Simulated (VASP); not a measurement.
# CoSi2 in VASP: notebook, part 2 of 2

VASP 6.6.1. The steps go on from the part before.

### 3 Relaxation of the atoms, LDA

The input, INCAR:

```
ALGO     = Normal         # electronic algorithm
EDIFF    = 1E-7           # SCF threshold, eV
EDIFFG   = -0.01          # ionic threshold
ENCUT    = 520            # plane-wave cutoff, eV
GGA      = CA             # functional
IBRION   = 2              # ionic algorithm
ISIF     = 2              # what is computed and relaxed
ISMEAR   = 1              # smearing method
KPAR     = 2            
LASPH    = T              # aspherical terms in the spheres
LCHARG   = F              # write CHGCAR
LREAL    = F              # projectors in reciprocal space
LWAVE    = F              # write WAVECAR
NELM     = 150            # most SCF steps
NSW      = 60             # ionic steps
PREC     = Accurate       # precision mode
SIGMA    = 0.1            # smearing width, eV
```

The input, KPOINTS:

```
k-points
0
Gamma
  13 13 1
```

The input, POSCAR:

```
CoSi2
1.0
    3.8402969286      0.0000000000      0.0000000000
   -1.9201484643      3.3257946983      0.0000000000
    0.0000000000      0.0000000000     23.8080000000
Si Co
8 4
Direct
    0.6666666667      0.3333333333      0.2730174731
    0.3333333333      0.6666666667      0.3378696237
    0.0000000000      0.0000000000      0.4027217742
    0.6666666667      0.3333333333      0.4675739247
    0.3333333333      0.6666666667      0.5324260753
    0.0000000000      0.0000000000      0.5972782258
    0.6666666667      0.3333333333      0.6621303763
    0.3333333333      0.6666666667      0.7269825269
    0.0000000000      0.0000000000      0.3054435484
    0.3333333333      0.6666666667      0.4351478495
    0.6666666667      0.3333333333      0.5648521505
    0.0000000000      0.0000000000      0.6945564516
```

Potentials or basis: VASP PAW LDA potentials, release 64 (Si, Co).

Command:

```
> cat potpaw_LDA.64/Si/POTCAR potpaw_LDA.64/Co/POTCAR > POTCAR
> mpirun -np 2 vasp_std > vasp.out
```

OUTCAR:

```text
EDIFF = 1E-7
   EDIFFG = -0.01
   ENCUT = 520
   GGA = CA
   IBRION = 2
   ISIF = 2
   ISMEAR = 1
   LASPH = T
   LREAL = F
   NELM = 150
   NSW = 60
   PREC = Accurate

 ion  position               nearest neighbor table
   1  0.667  0.333  0.273-   9 2.35   9 2.35   9 2.35   2 2.70   2 2.70   2 2.70
   2  0.333  0.667  0.338-  10 2.32   9 2.35   9 2.35   9 2.35   3 2.70   3 2.70   3 2.70   1 2.70
                             1 2.70   1 2.70
   3  0.000  0.000  0.403-   9 2.32  10 2.35  10 2.35  10 2.35   4 2.70   2 2.70   4 2.70   2 2.70
                             4 2.70   2 2.70
   4  0.667  0.333  0.468-  11 2.32  10 2.35  10 2.35  10 2.35   3 2.70   3 2.70   3 2.70   5 2.70
                             5 2.70   5 2.70
   5  0.333  0.667  0.532-  10 2.32  11 2.35  11 2.35  11 2.35   6 2.70   6 2.70   6 2.70   4 2.70
                             4 2.70   4 2.70
   6  0.000  0.000  0.597-  12 2.32  11 2.35  11 2.35  11 2.35   5 2.70   7 2.70   5 2.70   7 2.70
                             5 2.70   7 2.70
   7  0.667  0.333  0.662-  11 2.32  12 2.35  12 2.35  12 2.35   6 2.70   6 2.70   6 2.70   8 2.70
                             8 2.70   8 2.70
   8  0.333  0.667  0.727-  12 2.35  12 2.35  12 2.35   7 2.70   7 2.70   7 2.70
   9  0.000  0.000  0.305-   3 2.32   2 2.35   1 2.35   1 2.35   2 2.35   1 2.35   2 2.35
  10  0.333  0.667  0.435-   2 2.32   5 2.32   4 2.35   4 2.35   4 2.35   3 2.35   3 2.35   3 2.35

  11  0.667  0.333  0.565-   7 2.32   4 2.32   5 2.35   5 2.35   5 2.35   6 2.35   6 2.35   6 2.35

  12  0.000  0.000  0.695-   6 2.32   7 2.35   8 2.35   7 2.35   8 2.35   7 2.35   8 2.35

  LATTYP: Found a hexagonal cell.
 ALAT       =     3.8402969286
 C/A-ratio  =     6.1995206211
[... 207 lines left out ...]
  -------------------------------------------------------------------------------------
  Total      -15.6168435    -15.6168435    -10.0642887      0.0000000      0.0000000      0.0000000
  in kB      -82.2850022    -82.2850023    -53.0286430      0.0000000      0.0000000      0.0000000
  external PRESSURE =     -72.5328825 kB  Pullay stress =       0.0000000 kB
[... 119 lines left out ...]
  FREE ENERGIE OF THE ION-ELECTRON SYSTEM (eV)
  ---------------------------------------------------
  free  energy   TOTEN  =       -84.5180998361 eV

  energy  without entropy=      -84.5170355279  energy(sigma->0) =      -84.51774507

[... ionic steps 4 to 11 ...]

--------------------------------------- Ionic step       12  -------------------------------------------

 number of electron      67.9999972 magnetization

------------------------ aborting loop because EDIFF is reached ----------------------------------------
[... 87 lines left out ...]
--------------------------------------- Ionic step       14  -------------------------------------------

 number of electron      67.9999972 magnetization

 Free energy of the ion-electron system (eV)
  ---------------------------------------------------
  ext. energy  EPLUGINS =         0.00000000
  ---------------------------------------------------
  free energy    TOTEN  =       -84.75028766 eV

  energy without entropy =      -84.75185781  energy(sigma->0) =      -84.75081105

 E-fermi :   2.5287     XC(G=0):  -6.7384

 val. band max:        2.5287235751   @ k =   0.0769   0.0769   0.0000
 cond. band min:       2.5653897892   @ k =   0.3846   0.0769   0.0000
 fundamental gap:      0.0366662141
 Fermi energy:         2.5287427155

 k-point     1 :       0.0000    0.0000    0.0000
  band No.  band energies     occupation
      1     -10.5486      2.00000
      2      -9.9745      2.00000
      3      -8.9123      2.00000
      4      -7.7680      2.00000
      5      -5.3376      2.00000
      6      -3.7556      2.00000
[... 952 lines left out ...]
  FREE ENERGIE OF THE ION-ELECTRON SYSTEM (eV)
  ---------------------------------------------------
  free  energy   TOTEN  =       -84.7502876646 eV

  energy  without entropy=      -84.7518578065  energy(sigma->0) =      -84.75081105

 reached required accuracy - stopping structural energy minimisation
```

Run time: 27 min. Hardware: 2 MPI ranks of AMD EPYC 9R45 (Zen 5), shared host; peak memory 0.43 GiB.

What came out:

```
Free energy                  : -84.7503 eV
Energy gained by relaxing    : 40.1 meV/atom
Ionic steps                  : 14
Largest force after relaxing : 0.006 eV/Å
Band gap on the k mesh       : none (metal or under the smearing width)
```

Forces in eV/Å, atoms in the order of the input:
```
Si   0.000  0.000  0.004
Si   0.000  0.000 -0.002
Si   0.000  0.000  0.000
Si   0.000  0.000  0.002
Si   0.000  0.000 -0.002
Si   0.000  0.000  0.000
Si   0.000  0.000  0.002
Si   0.000  0.000 -0.004
Co   0.000  0.000  0.006
Co   0.000  0.000  0.000
Co   0.000  0.000  0.000
Co   0.000  0.000 -0.006
```

Step by step:
```tsv
step	energy change (eV)	largest force (eV/Å)	pressure (GPa)
1	0.0000	1.1375	-7.25
2	-0.1227	0.8718	-6.92
3	-0.2490	0.8662	-5.78
4	-0.2544	0.7405	-6.02
5	-0.3292	0.3346	-5.37
6	-0.3478	0.3892	-4.81
7	-0.4097	0.3196	-4.41
8	-0.4720	0.2562	-3.38
9	-0.4717	0.3617	-3.08
10	-0.4799	0.0678	-3.24
11	-0.4811	0.0235	-3.18
12	-0.4811	0.0153	-3.19
13	-0.4812	0.0177	-3.19
14	-0.4812	0.0060	-3.20
```

Final structure:
```yaml
crystal:
  lattice:
    - [3.84030, 0.00000, 0.00000]
    - [-1.92015, 3.32579, 0.00000]
    - [0.00000, 0.00000, 23.80800]
  atoms:
    - { symbol: Si, position: [0.66667, 0.33333, 0.28903] }
    - { symbol: Si, position: [0.33333, 0.66667, 0.34200] }
    - { symbol: Si, position: [0.00000, 0.00000, 0.40830] }
    - { symbol: Si, position: [0.66667, 0.33333, 0.46567] }
    - { symbol: Si, position: [0.33333, 0.66667, 0.53433] }
    - { symbol: Si, position: [0.00000, 0.00000, 0.59170] }
    - { symbol: Si, position: [0.66667, 0.33333, 0.65800] }
    - { symbol: Si, position: [0.33333, 0.66667, 0.71097] }
    - { symbol: Co, position: [0.00000, 0.00000, 0.31383] }
    - { symbol: Co, position: [0.33333, 0.66667, 0.43833] }
    - { symbol: Co, position: [0.66667, 0.33333, 0.56167] }
    - { symbol: Co, position: [0.00000, 0.00000, 0.68617] }
```
